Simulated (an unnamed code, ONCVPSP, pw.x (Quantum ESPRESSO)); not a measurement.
## B (Z = 5): does the ONCV potential hold in the solid?

| Property | Result |
| --- | --- |
| Element | boron |
| Generator | ONCVPSP 4.0.1.1 (patched build) |
| Type | optimised norm-conserving Vanderbilt (ONCV) |
| Functional | PBE |
| Relativity | scalar-relativistic |
| Frozen core | [He] |
| Valence charge | 3 |
| Reference configuration | 2s2 2p1 |
| Partial waves | 2s: rc 1.70 bohr, ncon 4, nbas 9, qcut 3.5 1/bohr, 2 projectors, debl 2.2 Ha; 2p: rc 3.35 bohr, ncon 3, nbas 6, qcut 5.1 1/bohr, 2 projectors, debl 0.4 Ha; d scattering state at 0.07 Ha: rc 3.25 bohr, ncon 5, nbas 8, qcut 2.6 1/bohr, 2 projectors, debl 0.5 Ha |
| Local potential | polynomial inside 1.65 bohr (lpopt 5, dvloc0 0 Ha) |
| Core correction | Teter function, fcfact 5.25, rcfact 1.24 |

Atomic tests: cutoffs needed: 11 Ha and 72 Ha (the cutoffs (Ha) at which the residual kinetic energy of the hardest occupied pseudo-wave falls to 1 and 0.1 mHa per electron); ghost test: no bound ghost flagged; no localised positive-energy state flagged; largest excitation error: +354 meV (all-electron minus pseudo) for 2s1 2p0, out of 4 test configurations.

Crystal test: fcc B in pw.x 7.5, no spin, 18³ k-points, Fermi–Dirac smearing 0.01 Ry, cutoffs 170/680 Ry. The reference is all-electron LAPW (unnamed code) with the same functional, mesh and smearing; V0 and B0 come from Birch–Murnaghan fits to the pressures at five volumes. Errors are pseudo minus all-electron; Δ is the rms difference of the E(V) curves that follow from these fits, minima aligned, over ±6 % about the mean V0. Mesh and smearing are coarse, so the numbers serve the comparison and aren't converged zero-temperature values; the lattice is a test structure that the element need not adopt.

All-electron: a0 = 2.867 Å (V0 = 5.89 Å³/atom), B0 = 270.8 GPa.

Task: How far does the potential miss the all-electron equation of state?

Result: mean pressure error (GPa): -89.51. The pressure does not cross zero within the volumes sampled, so no fit is given. The largest radius (3.35 bohr) exceeds half the bond length (1.92 bohr), so the spheres overlap, which is one possible source of error among others. This is a poor potential for the solid. The pseudo pressure rises with volume over the whole range, a mechanical instability.

```tsv
V (Å³/atom)	P all-electron (GPa)	P pseudo (GPa)
5.603	14.83	-94.14
5.751	6.76	-91.43
5.898	-0.40	-88.91
6.045	-6.74	-86.58
6.193	-12.37	-84.43
```

Task: At the middle volume, how do free energy and pressure move when the wave cutoff is lowered (ecutrho kept at four times it)?

Result:

| cutoff (Ry) | shift of F (meV/atom) | shift of P (GPa) |
| --- | --- | --- |
| 76 | +11.8 | +0.11 |
| 102 | +7.2 | +0.00 |
| 136 | +4.8 | -0.33 |

Input at the middle volume:

```
&control
  calculation='scf', prefix='x', pseudo_dir='./', outdir='./tmp', tstress=.true., disk_io='none'
/
&system
  ibrav=0, nat=1, ntyp=1, ecutwfc=170, ecutrho=680, nbnd=8,
  occupations='smearing', smearing='fd', degauss=0.01
/
&electrons
  conv_thr=1e-09, mixing_beta=0.4, electron_maxstep=70
/
ATOMIC_SPECIES
B 1.0 B.UPF
CELL_PARAMETERS angstrom
  0.00000000 1.43403007 1.43403007
  1.43403007 0.00000000 1.43403007
  1.43403007 1.43403007 0.00000000
ATOMIC_POSITIONS crystal
B 0.0000 0.0000 0.0000
K_POINTS automatic
18 18 18 0 0 0
```

```bash
pw.x < B.scf.in > B.scf.out
```

Lines of the output:

```
Message from routine setup:
     using ibrav=0 with symmetry is DISCOURAGED, use correct ibrav instead
     lattice parameter (alat)  =       3.8324  a.u.
     unit-cell volume          =      39.8017 (a.u.)^3
     number of electrons       =         3.00
     number of Kohn-Sham states=            8
     kinetic-energy cutoff     =     170.0000  Ry
     charge density cutoff     =     680.0000  Ry
     scf convergence threshold =      1.0E-09
     Exchange-correlation= PBE
     number of k points=   195  Fermi-Dirac smearing, width (Ry)=  0.0100
     iteration #  1     ecut=   170.00 Ry     beta= 0.40
     total energy              =      -5.87123729 Ry
     estimated scf accuracy    <       0.00874240 Ry
     iteration #  2     ecut=   170.00 Ry     beta= 0.40
     total energy              =      -5.87029343 Ry
     estimated scf accuracy    <       0.00295345 Ry
     iteration #  3     ecut=   170.00 Ry     beta= 0.40
     total energy              =      -5.87035887 Ry
     estimated scf accuracy    <       0.00000448 Ry
     iteration #  4     ecut=   170.00 Ry     beta= 0.40
     total energy              =      -5.87035949 Ry
     estimated scf accuracy    <       0.00000025 Ry
     iteration #  5     ecut=   170.00 Ry     beta= 0.40
     total energy              =      -5.87035951 Ry
     estimated scf accuracy    <          2.2E-09 Ry
     iteration #  6     ecut=   170.00 Ry     beta= 0.40
     the Fermi energy is    14.1485 ev
!    total energy              =      -5.87035951 Ry
     estimated scf accuracy    <          5.1E-10 Ry
     smearing contrib. (-TS)   =      -0.00092217 Ry
     The total energy is F=E-TS. E is the sum of the following terms:
     one-electron contribution =       4.21070878 Ry
     hartree contribution      =       0.00973087 Ry
     xc contribution           =      -2.47642410 Ry
     ewald contribution        =      -7.61345288 Ry
     convergence has been achieved in   6 iterations
          total   stress  (Ry/bohr**3)                   (kbar)     P=     -889.10
     Message from routine punch:
     Nothing written, as per user request (disk_io='none')
```

The run at the middle volume (195 k-points, 6 iterations) took about 27 s on one core of a shared host (Neoverse-N1, 64 threads, 124 GiB, load 57).
